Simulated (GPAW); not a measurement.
Runs of GPAW 26.7.0 on VAs. Symmetry: Pm-3m, No. 221, cubic system. Conventional cell: a = 3.068 Å, b = 3.068 Å, c = 3.068 Å, α = 90.00°, β = 90.00°, γ = 90.00°. V (site symmetry m-3m) is surrounded by 8 As at 2.66 Å. As (site symmetry m-3m) is surrounded by 8 V at 2.66 Å. The cell was built by a generator and needn't be a form met in nature.

```tsv
task	level	U	k mesh	k mesh for the DOS	dos width	gap on the mesh (eV)	pressure (GPa)	moment (μB)
density of states	r2SCAN+U	V d U = 2 eV	7 × 7 × 7	10 × 10 × 10	0.1 eV	none	(b)	2.40
density of states	r2SCAN+U	V d U = 6 eV	7 × 7 × 7	10 × 10 × 10	0.1 eV	none	36.8	2.99
single point	PBE	-	9 × 9 × 9	-	-	none	0.9	0.00
density of states	r2SCAN+U	V d U = 5 eV	7 × 7 × 7	10 × 10 × 10	0.1 eV	none	31.4	2.95
density of states	r2SCAN+U	V d U = 4 eV	7 × 7 × 7	10 × 10 × 10	0.1 eV	none	27.8	(a)
density of states	r2SCAN	-	7 × 7 × 7	10 × 10 × 10	0.1 eV	none	-0.6	0.00
density of states	r2SCAN+U	V d U = 8 eV	7 × 7 × 7	10 × 10 × 10	0.1 eV	none	56.6	2.49
density of states	r2SCAN+U	V d U = 1 eV	7 × 7 × 7	10 × 10 × 10	0.1 eV	none	14.3	2.35
density of states	r2SCAN+U	V d U = 3 eV	7 × 7 × 7	10 × 10 × 10	0.1 eV	none	22.9	2.68
```

Alike in all rows: potentials or basis GPAW PAW data sets (gpaw-data 1.2.1), pw; spin collinear, ferromagnetic start; cell as given; cutoff (eV) 600; smearing fermi-dirac 0.05 eV.

Q: Fill in the values left out.

A: (a) 2.90; (b) 17.0.

Caveats: the PAW data sets were made with another functional, which shifts forces and pressure a little (some runs); the U is typed as a test and isn't derived for this compound (some runs); the pressure on the cell as given is tens of GPa (some runs).

A k mesh can miss the band edges, and the runs leave out spin-orbit coupling on As.

A gap of «none» marks a metal or a gap under the smearing width.

Run times: 9 timed runs behind this (inputs of 2 atoms) took 39 s to 3 min of wall time each (median 2.1 min), on one thread of Arm Neoverse V1 or Arm Neoverse V2. For example: PBE single point, 39 s. The hosts were shared with other jobs.
